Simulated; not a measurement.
Level of theory: DFT PBE, scalar-relativistic, plane waves, PAW. Settings: cutoff 420 eV, Γ-centred meshes spaced at most about 0.3 Å⁻¹, and about 0.25 Å⁻¹ or finer for metals (2π included), Gaussian smearing. No spin polarisation.

Each guess is relaxed in cell and atoms at zero pressure, on a coarse mesh first where it starts far from rest and then on a converged one. The steps can't lower the symmetry of the start, but it can rise. Energies are static (0 K, no zero-point motion).

Two unrelaxed guesses for Y₃NbO:

A.

Space group Pm-3m (No. 221). a = 4.402 Å, b = 4.402 Å, c = 4.402 Å, α = 90.00°, β = 90.00°, γ = 90.00°
```json
{"atom": "Y", "site": "3c", "symmetry": "4/mm.m", "x": "0.5000", "y": "0.5000", "z": "0.0000"}
{"atom": "Nb", "site": "1b", "symmetry": "m-3m", "x": "0.5000", "y": "0.5000", "z": "0.5000"}
{"atom": "O", "site": "1a", "symmetry": "m-3m", "x": "0.0000", "y": "0.0000", "z": "0.0000"}
```

B.

Space group P-62m (No. 189). a = 5.032 Å, b = 5.032 Å, c = 5.210 Å, α = 90.00°, β = 90.00°, γ = 120.00°
| atom | site | symmetry | x | y | z |
| --- | --- | --- | --- | --- | --- |
| Y | 3g | m2m | 0.4672 | 0.0000 | 0.5000 |
| Nb | 1b | -62m | 0.0000 | 0.0000 | 0.5000 |
| O | 1a | -62m | 0.0000 | 0.0000 | 0.0000 |

Problem. Which guess leads to the lower structure, and by how much?

Solution. B ends lower, by 0.79 eV/atom. A: Pm-3m at 17.1 Å³/atom → Pm-3m (antiperovskite type) at 30.6 Å³/atom; B: P-62m at 22.9 Å³/atom → P6/mmm at 29.4 Å³/atom. Counting Nb or Y atoms around O (for each partner element, those within 1.25 times its shortest distance or 1.15 times the sum of covalent radii, where it is the nearest in units of that sum or under 1.3; the shortest distance is added where it exceeds 1.18 times the sum of covalent radii), the end of A has O 12 from 3.8 Å and the end of B has O 2. End of A. Conventional cell: a = 5.346 Å. Y has 2 Nb at 2.67 Å, 4 O at 3.78 Å and 8 Y at 3.78 Å; Nb is surrounded by 6 Y at 2.67 Å; around O lie 12 Y at 3.78 Å (long against covalent radii, as for large ions). End of B. Conventional cell: a = 6.651 Å, c = 3.835 Å. Y is surrounded by 4 Y at 3.33 Å, 2 Nb at 3.33 Å, 2 Y at 3.84 Å and 4 O at 3.84 Å; around Nb lie 2 O at 1.92 Å, 6 Y at 3.33 Å and 2 Nb at 3.84 Å; O has 2 Nb at 1.92 Å, 2 O at 3.84 Å and 12 Y at 3.84 Å.

Ends held by symmetry can be saddle points. Neither end is the lowest form computed: that has the antiperovskite type, space group Pm-3m (No. 221) and lies 0.95 eV/atom below the better end. A magnetic state wasn't ruled out in cells without spin, among them P6/mmm, Pm-3m. Some candidate types were left out of the draw beforehand, so a known form may be missing.
